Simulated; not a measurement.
# Bands of HgO

```yaml
crystal:
  lattice:
    - [0.00000, 2.46094, 2.46094]
    - [2.46094, 0.00000, 2.46094]
    - [2.46094, 2.46094, 0.00000]
  atoms:
    - { symbol: Hg, position: [0.00000, 0.00000, 0.00000] }
    - { symbol: O, position: [0.50000, 0.50000, 0.50000] }
```

Atoms are numbered in the order listed.

The cell was built from the rocksalt type and relaxed in the same program, and has space group Fm-3m; it needn't be a known or the stable phase.

Computed with DFT, PBE, all-electron LAPW, Dirac equation with spin-orbit coupling.

Sampling and basis: a Γ-centred 13×13×13 k mesh, Fermi–Dirac smearing of 0.05 eV, basis error target 0.5 meV/atom, no spin polarisation.

Points in fractions of the reciprocal vectors of this cell: Γ (0, 0, 0), X (0.5, 0, 0.5), U (0.625, 0.25, 0.625), K (0.375, 0.375, 0.75), L (0.5, 0.5, 0.5), W (0.5, 0.25, 0.75). The path joins them by straight lines in the order Γ–X–U–K–Γ–L–W–X; legs that retrace an earlier one aren't tabulated. Energies are in eV from the Fermi level.

Problem. Metal or insulator at this level of theory?

Solution. No gap opens: metallic or semimetallic.

Problem. Tabulate bands 48 to 53, counted from the lowest band of the run, along the path.

Solution. 
| k (1/Å) | point | band 48 | band 49 | band 50 | band 51 | band 52 | band 53 |
| --- | --- | --- | --- | --- | --- | --- | --- |
| 0.00 | Γ | -1.89 | -1.77 | -1.77 | -1.77 | -1.77 | 13.40 |
| 0.26 |  | -1.85 | -1.75 | -1.75 | -0.40 | -0.40 | 12.36 |
| 0.51 |  | -1.91 | -1.76 | -1.76 | 1.32 | 1.32 | 9.90 |
| 0.77 |  | -2.12 | -1.94 | -1.94 | 2.13 | 2.13 | 7.70 |
| 1.02 |  | -2.45 | -2.28 | -2.28 | 1.46 | 1.46 | 7.05 |
| 1.28 | X | -2.67 | -2.49 | -2.49 | 0.90 | 0.90 | 7.04 |
| 1.37 |  | -2.64 | -2.45 | -2.45 | 0.99 | 0.99 | 7.05 |
| 1.46 |  | -2.67 | -2.25 | -2.25 | 1.25 | 1.25 | 7.07 |
| 1.55 |  | -2.74 | -1.94 | -1.94 | 1.64 | 1.64 | 7.11 |
| 1.64 |  | -2.81 | -1.59 | -1.59 | 2.09 | 2.09 | 7.15 |
| 1.73 | U | -2.85 | -1.23 | -1.23 | 2.58 | 2.58 | 7.12 |
| 1.88 |  | -2.67 | -1.21 | -1.21 | 2.94 | 2.94 | 6.95 |
| 2.04 |  | -2.43 | -1.36 | -1.36 | 3.29 | 3.29 | 6.75 |
| 2.20 |  | -2.43 | -1.36 | -1.36 | 3.29 | 3.29 | 6.75 |
| 2.35 |  | -2.67 | -1.21 | -1.21 | 2.94 | 2.94 | 6.95 |
| 2.51 | K | -2.85 | -1.23 | -1.23 | 2.58 | 2.58 | 7.12 |
| 2.78 |  | -2.40 | -0.33 | -0.33 | 3.78 | 3.78 | 5.93 |
| 3.05 |  | -1.98 | -0.07 | -0.07 | 2.82 | 2.82 | 7.02 |
| 3.32 |  | -1.81 | -0.56 | -0.56 | 1.17 | 1.17 | 9.40 |
| 3.59 |  | -1.80 | -1.37 | -1.37 | -0.51 | -0.51 | 11.97 |
| 3.86 | Γ | -1.89 | -1.77 | -1.77 | -1.77 | -1.77 | 13.40 |
| 4.08 |  | -1.62 | -1.57 | -1.57 | -0.87 | -0.87 | 12.27 |
| 4.31 |  | -1.11 | -1.08 | -1.08 | 0.39 | 0.39 | 9.90 |
| 4.53 |  | -0.60 | -0.51 | -0.51 | 1.61 | 1.61 | 7.58 |
| 4.75 |  | -0.20 | -0.07 | -0.07 | 2.74 | 2.74 | 5.67 |
| 4.97 | L | -0.05 | 0.09 | 0.09 | 3.55 | 3.55 | 4.58 |
| 5.15 |  | -0.33 | -0.05 | -0.05 | 3.93 | 3.93 | 4.45 |
| 5.33 |  | -1.05 | -0.35 | -0.35 | 4.06 | 4.06 | 4.84 |
| 5.51 |  | -1.85 | -0.88 | -0.88 | 3.61 | 3.61 | 5.92 |
| 5.69 |  | -2.53 | -1.57 | -1.57 | 3.28 | 3.28 | 6.96 |
| 5.87 | W | -2.84 | -2.06 | -2.06 | 3.16 | 3.16 | 7.39 |
| 6.00 |  | -2.71 | -2.08 | -2.08 | 2.90 | 2.90 | 7.32 |
| 6.13 |  | -2.62 | -2.15 | -2.15 | 2.28 | 2.28 | 7.20 |
| 6.25 |  | -2.59 | -2.29 | -2.29 | 1.60 | 1.60 | 7.11 |
| 6.38 |  | -2.60 | -2.44 | -2.44 | 1.09 | 1.09 | 7.05 |
| 6.51 | X | -2.67 | -2.49 | -2.49 | 0.90 | 0.90 | 7.04 |

Cost: the run behind this (2 atoms in its input) needed 4.1 min of wall time on one thread of Intel Xeon Platinum 8259CL (Skylake/Cascade Lake). Launch command: `dft run input.yaml --threads 1 --pin off --max-ram 2048MiB --backend cpu --events-out ev --progress --plain --runs-dir out`. The host was shared, and the program was a development build.
